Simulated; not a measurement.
**Structure relaxation of TlMoBr6**

Level of theory: DFT PBE, scalar-relativistic, plane waves, PAW. Cutoff 420 eV, Γ-centred k mesh, Gaussian smearing, collinear spin, first started from parallel moments.

TlMoBr6 was placed on the sites of a reported ZrTiF6 cell (Fm-3m, No. 225), with Tl in place of Zr, Mo in place of Ti, Br in place of F, at a guessed volume.

```xyz
8
Lattice="0.0000 5.3058 5.3058 5.3058 0.0000 5.3058 5.3058 5.3058 0.0000" Properties=species:S:1:pos:R:3 pbc="T T T"
Tl    0.0000    0.0000    0.0000
Mo    5.3058    5.3058    5.3058
Br    5.3058    5.3058    2.5805
Br    5.3058    5.3058    8.0310
Br    2.5805    5.3058    5.3058
Br    8.0310    5.3058    5.3058
Br    5.3058    2.5805    5.3058
Br    5.3058    8.0310    5.3058
```

Cell and atoms relax at zero pressure; the relaxation can't lower the symmetry of the start. After a coarse first stage the cell is made exact in the group found at 0.06 Å.

Formation energies are uncorrected and refer to the elements' standard structures at the same level.

Problem. Which crystal results?

Solution. It keeps Fm-3m (No. 225). Conventional cell: a = 11.630 Å. Tl has 6 Br at 3.31 Å; around Mo lie 6 Br at 2.51 Å; around Br lie 1 Mo at 2.51 Å.

```
Tl Mo Br
1.0
     0.00000    5.81503    5.81503
     5.81503    0.00000    5.81503
     5.81503    5.81503    0.00000
Tl Mo Br
1 1 6
Direct
  0.00000 0.00000 0.00000
  0.50000 0.50000 0.50000
  0.28441 0.28441 0.71559
  0.71559 0.71559 0.28441
  0.71559 0.28441 0.28441
  0.28441 0.71559 0.71559
  0.28441 0.71559 0.28441
  0.71559 0.28441 0.71559
```

Problem. What are its volume, energy, gap and moment?

Solution. The volume per atom is 49.16 Å³, the density is 3.29 g/cm³ and the energy over the elements is -0.52 eV/atom. The gap on the 6×6×6 mesh is 0 eV (a metal). The net moment per atom is 0.12 μB and the largest site moment is 0.74 μB.

The final run used a 6×6×6 mesh on its 8-atom cell and 0.10 eV smearing. For metals, differences of a few meV/atom aren't resolved. Spin–orbit coupling is left out. A structure relaxed within its symmetry needn't be a true minimum.

Cost: 3 runs of about 2.1 core-minutes in all, on Intel Xeon 6975P-C (Granite Rapids) (shared hosts).